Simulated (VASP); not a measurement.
# SnS (strained rocksalt): a r²SCAN single-point calculation in VASP

INCAR

```
NSW = 0
ENCUT = 520
SIGMA = 0.02
ISMEAR = -1
ALGO = Normal
EDIFF = 1E-7
NBANDS = 17
METAGGA = R2SCAN
LWAVE = .FALSE.
PREC = Accurate
LCHARG = .FALSE.
LASPH = .TRUE.
ISIF = 2
LREAL = .FALSE.
IBRION = -1
NELM = 120
```

KPOINTS

```
KPOINTS created by Atomic Simulation Environment
0
Gamma
8 8 8
0 0 0
```

KPOINTS_OPT

```
special points
9
Reciprocal
0.0000000000 0.0000000000 0.0000000000 1
0.5000000000 0.0000000000 0.5000000000 1
0.6250000000 0.2500000000 0.6250000000 1
0.3750000000 0.3750000000 0.7500000000 1
0.5000000000 0.5000000000 0.5000000000 1
0.5000000000 0.2500000000 0.7500000000 1
0.5000000000 0.4750000000 0.5250000000 1
-0.0459800000 0.0087080000 0.4825850000 1
0.4682620000 0.4946290000 -0.4713540000 1
```

POSCAR

```
Sn S
 1.0000000000000000
    -0.0794042075000000    2.8822323173000002    2.8822323173000002
     2.8822323173000002   -0.0794042075000000    2.8822323173000002
     2.8822323173000002    2.8822323173000002   -0.0794042075000000
 Sn  S
   1   1
Cartesian
  0.0000000000000000  0.0000000000000000  0.0000000000000000
  2.8425302135499995  2.8425302135499995  2.8425302135500004
```

VASP ran with the recommended PBE PAW datasets (20 valence electrons in the cell).

Command

```
mpirun -np 1 vasp_std
```

OSZICAR

```
N       E                     dE             d eps       ncg     rms          rms(c)
DAV:   1     0.108211614469E+03    0.10821E+03   -0.10076E+04  2256   0.153E+03
DAV:   2    -0.238733923348E+02   -0.13209E+03   -0.12762E+03  2331   0.359E+02
DAV:   3    -0.369996426609E+02   -0.13126E+02   -0.12987E+02  2720   0.983E+01
DAV:   4    -0.373400919475E+02   -0.34045E+00   -0.34016E+00  2836   0.167E+01
DAV:   5    -0.373507781003E+02   -0.10686E-01   -0.10685E-01  3202   0.285E+00    0.585E+00
DAV:   6    -0.335077337728E+02    0.38430E+01   -0.12610E+00  2633   0.144E+01    0.445E+00
DAV:   7    -0.335163713101E+02   -0.86375E-02   -0.19237E-01  2754   0.273E+00    0.212E+00
DAV:   8    -0.335247513857E+02   -0.83801E-02   -0.16427E-02  2859   0.135E+00    0.463E-01
DAV:   9    -0.335257776705E+02   -0.10263E-02   -0.28525E-03  2678   0.414E-01    0.160E-01
DAV:  10    -0.335258669581E+02   -0.89288E-04   -0.32887E-04  3082   0.194E-01    0.562E-02
DAV:  11    -0.335259489617E+02   -0.82004E-04   -0.16308E-04  2822   0.100E-01    0.548E-02
DAV:  12    -0.335259387362E+02    0.10226E-04   -0.55348E-05  2867   0.104E-01    0.161E-02
DAV:  13    -0.335259394029E+02   -0.66678E-06   -0.22288E-06  2825   0.140E-02    0.747E-03
DAV:  14    -0.335259389218E+02    0.48112E-06   -0.48161E-07  2781   0.989E-03    0.318E-03
DAV:  15    -0.335259387883E+02    0.13350E-06   -0.12008E-07  1418   0.454E-03    0.535E-04
DAV:  16    -0.335259388031E+02   -0.14775E-07   -0.13381E-08  1265   0.117E-03
   1 F= -.33525939E+02 E0= -.33525929E+02  d E =-.199503E-04
       N       E                     dE             ncg
DAV:   1     0.200664005037E+04   -0.54494E+04      306
DAV:   2     0.834929121841E+03   -0.11717E+04      354
DAV:   3     0.719529016002E+03   -0.11540E+03      367
DAV:   4     0.716349662437E+03   -0.31794E+01      392
DAV:   5     0.716239476810E+03   -0.11019E+00      467
DAV:   6     0.716238134509E+03   -0.13423E-02      375
DAV:   7     0.716238112079E+03   -0.22430E-04      489
DAV:   8     0.716238111830E+03   -0.24892E-06      352
DAV:   9     0.716238111823E+03   -0.77571E-08      322
```

From OUTCAR

```
k-points           NKPTS =     65   k-points in BZ     NKDIM =     65   number of bands    NBANDS=     17

   NELECT =      20.0000    total number of electrons

   dimension x,y,z NGX =    30 NGY =   30 NGZ =   30
   dimension x,y,z NGXF=    60 NGYF=   60 NGZF=   60

  energy-cutoff  :      520.00
  volume of cell :       49.87
      direct lattice vectors                 reciprocal lattice vectors
    -0.079404208  2.882232317  2.882232317    -0.166467563  0.171183594  0.171183594
     2.882232317 -0.079404208  2.882232317     0.171183594 -0.166467563  0.171183594
     2.882232317  2.882232317 -0.079404208     0.171183594  0.171183594 -0.166467563

 k-points in reciprocal lattice and weights: KPOINTS created by Atomic Simulation Env
   0.00000000  0.00000000  0.00000000       0.002
   0.12500000  0.00000000 -0.00000000       0.012
   0.25000000  0.00000000 -0.00000000       0.012
   0.37500000  0.00000000  0.00000000       0.012
   0.50000000  0.00000000 -0.00000000       0.006
   0.12500000  0.12500000 -0.00000000       0.012
   0.25000000  0.12500000 -0.00000000       0.023
   0.37500000  0.12500000  0.00000000       0.023
   ...

 E-fermi :   6.6594

 k-point     1 :       0.0000    0.0000    0.0000
  band No.  band energies     occupation
      1     -16.0994      2.00000
      2     -16.0994      2.00000
      3     -16.0983      2.00000
      4     -16.0899      2.00000
      5     -16.0899      2.00000
      6      -8.2719      2.00000
      7       1.3842      2.00000
      8       3.4201      2.00000
      9       3.4201      2.00000
     10       3.7322      2.00000
     11      11.2349      0.00000
     12      11.3150      0.00000
     13      11.3150      0.00000
     14      12.4602      0.00000
     15      12.4602      0.00000
     16      13.0512      0.00000
     17      14.8406      0.00000

 k-point     2 :       0.1250    0.0000   -0.0000
  band No.  band energies     occupation
      1     -16.1002      2.00000
      2     -16.0991      2.00000
      3     -16.0960      2.00000
      4     -16.0906      2.00000
      5     -16.0887      2.00000
      6      -8.1494      2.00000
      7       0.5760      2.00000
      8       3.4522      2.00000
      9       3.7059      2.00000
     10       4.1656      2.00000
     11      10.2040      0.00000
     12      10.4286      0.00000
     13      10.4722      0.00000
     14      12.7784      0.00000
     15      12.8473      0.00000
     16      13.3848      0.00000
     17      15.9468      0.00000

 k-point     3 :       0.2500    0.0000   -0.0000
  band No.  band energies     occupation
      1     -16.1032      2.00000
      2     -16.1000      2.00000
      3     -16.0926      2.00000
      4     -16.0883      2.00000
      5     -16.0842      2.00000
      6      -7.8175      2.00000
      7      -0.7195      2.00000
      8       3.5459      2.00000
      9       3.7557      2.00000
     10       5.1841      2.00000
     11       8.7770      0.00000
     12       9.1395      0.00000
     13       9.2652      0.00000
     14      13.1345      0.00000
     15      13.7870      0.00000
     16      14.3755      0.00000
     17      18.2047      0.00000

 k-point     4 :       0.3750    0.0000    0.0000
  band No.  band energies     occupation
      1     -16.1070      2.00000
      2     -16.1021      2.00000
      3     -16.0924      2.00000
      4     -16.0817      2.00000
      5     -16.0791      2.00000
      6      -7.4108      2.00000
      7      -1.7925      2.00000
      8       3.6697      2.00000
      9       3.8214      2.00000
     10       6.0123      2.00000
     11       7.6556      0.00000
     12       8.1998      0.00000
     13       8.3825      0.00000
     14      14.0566      0.00000
     15      15.2076      0.00000
     16      15.8536      0.00000
     17      18.4047      0.00000

 k-point     5 :       0.5000    0.0000   -0.0000
  band No.  band energies     occupation
      1     -16.1086      2.00000
      2     -16.1032      2.00000
      3     -16.0922      2.00000
      4     -16.0789      2.00000
      5     -16.0769      2.00000
      6      -7.2079      2.00000
      7      -2.2295      2.00000
      8       3.7330      2.00000
      9       3.8573      2.00000
     10       6.5632      1.98385
     11       6.9922      0.00000
     12       7.8527      0.00000
     13       8.0559      0.00000
     14      15.0460      0.00000
     15      16.4681      0.00000
     16      16.5990      0.00000
     17      17.6728      0.00000

 k-point     6 :       0.1250    0.1250   -0.0000
  band No.  band energies     occupation
      1     -16.1011      2.00000
      2     -16.0967      2.00000
      3     -16.0959      2.00000
      4     -16.0919      2.00000
      5     -16.0882      2.00000
      6      -8.1053      2.00000
      7       0.5484      2.00000
      8       3.1838      2.00000
      9       3.4060      2.00000
     10       4.6753      2.00000
     11       9.0825      0.00000
     12      10.9771      0.00000
     13      10.9963      0.00000
     14      11.7991      0.00000
     15      13.7120      0.00000
     16      14.0134      0.00000
     17      15.0470      0.00000

 k-point     7 :       0.2500    0.1250   -0.0000
  band No.  band energies     occupation
      1     -16.1044      2.00000
      2     -16.0981      2.00000
      3     -16.0931      2.00000
      4     -16.0889      2.00000
      5     -16.0850      2.00000
      6      -7.8393      2.00000
      7      -0.3386      2.00000
      8       3.1656      2.00000
      9       3.3053      2.00000
     10       5.2367      2.00000
     11       8.0307      0.00000
     12      10.1695      0.00000
     13      10.4254      0.00000
     14      11.9000      0.00000
     15      14.4542      0.00000
     16      14.9590      0.00000
     17      16.4666      0.00000

 k-point     8 :       0.3750    0.1250    0.0000
  band No.  band energies     occupation
      1     -16.1087      2.00000
      2     -16.0990      2.00000
      3     -16.0930      2.00000
      4     -16.0835      2.00000
      5     -16.0800      2.00000
      6      -7.4494      2.00000
      7      -1.3828      2.00000
      8       3.2011      2.00000
      9       3.3392      2.00000
     10       5.3698      2.00000
     11       7.6875      0.00000
     12       9.2991      0.00000
     13       9.5643      0.00000
     14      12.6053      0.00000
     15      15.4622      0.00000
     16      16.3344      0.00000
     17      18.3789      0.00000

 k-point     9 :       0.5000    0.1250   -0.0000
  band No.  band energies     occupation
      1     -16.1105      2.00000
      2     -16.1008      2.00000
      3     -16.0913      2.00000
      4     -16.0805      2.00000
      5     -16.0778      2.00000
      6      -7.1626      2.00000
      7      -2.0180      2.00000
      8       3.0033      2.00000
      9       3.5049      2.00000
     10       5.6049      2.00000
     11       7.4960      0.00000
     12       8.5874      0.00000
     13       9.3037      0.00000
     14      13.8951      0.00000
     15      16.3530      0.00000
     16      16.8181      0.00000
     17      17.7833      0.00000

 k-point    10 :      -0.3750    0.1250    0.0000
  band No.  band energies     occupation
      1     -16.1086      2.00000
      2     -16.1013      2.00000
      3     -16.0906      2.00000
      4     -16.0820      2.00000
      5     -16.0790      2.00000
      6      -7.2355      2.00000
      7      -1.8963      2.00000
      8       2.7407      2.00000
      9       3.7743      2.00000
     10       6.0946      2.00000
     11       7.2183      0.00000
     12       8.2318      0.00000
     13       9.5904      0.00000
     14      14.4160      0.00000
     15      15.5211      0.00000
     16      16.3506      0.00000
     17      17.4731      0.00000

 k-point    11 :      -0.2500    0.1250    0.0000
  band No.  band energies     occupation
      1     -16.1044      2.00000
      2     -16.1000      2.00000
      3     -16.0918      2.00000
      4     -16.0885      2.00000
      5     -16.0812      2.00000
      6      -7.5950      2.00000
      7      -1.1271      2.00000
      8       2.7051      2.00000
      9       3.9341      2.00000
     10       5.9503      2.00000
     11       7.7084      0.00000
     12       8.4484      0.00000
     13      10.0595      0.00000
     14      13.6519      0.00000
     15      14.1362      0.00000
     16      15.8005      0.00000
     17      17.3550      0.00000

 ...

  Total       -0.3482181     -0.3482181     -0.3482181      0.1698049      0.1698049      0.1698049
  in kB      -11.1882802    -11.1882802    -11.1882802      5.4558463      5.4558463      5.4558463
  external PRESSURE =     -11.1882802 kB  Pullay stress =       0.0000000 kB

 POSITION                                       TOTAL-FORCE (eV/Angst)
 -----------------------------------------------------------------------------------
      0.00000      0.00000      0.00000        -0.000000     -0.000000     -0.000000
      2.84253      2.84253      2.84253         0.000000      0.000000      0.000000
 -----------------------------------------------------------------------------------
    total drift:                               -0.000000      0.000000      0.000000

  FREE ENERGIE OF THE ION-ELECTRON SYSTEM (eV)
  ---------------------------------------------------
  free  energy   TOTEN  =       -33.5259388031 eV

  energy  without entropy=      -33.5259188528  energy(sigma->0) =      -33.52592883
```

- gap between bands v and c: -0.19 eV (bands overlap: a metal)
- least direct gap: 0.03 eV
- pressure: -1.1 GPa

Band v is the last that the valence electrons fill when counted band by band, and c is the next.

The run took about 2.9 min on one core of a shared host (Intel Xeon Platinum 8488C) and held 0.22 GiB at most.
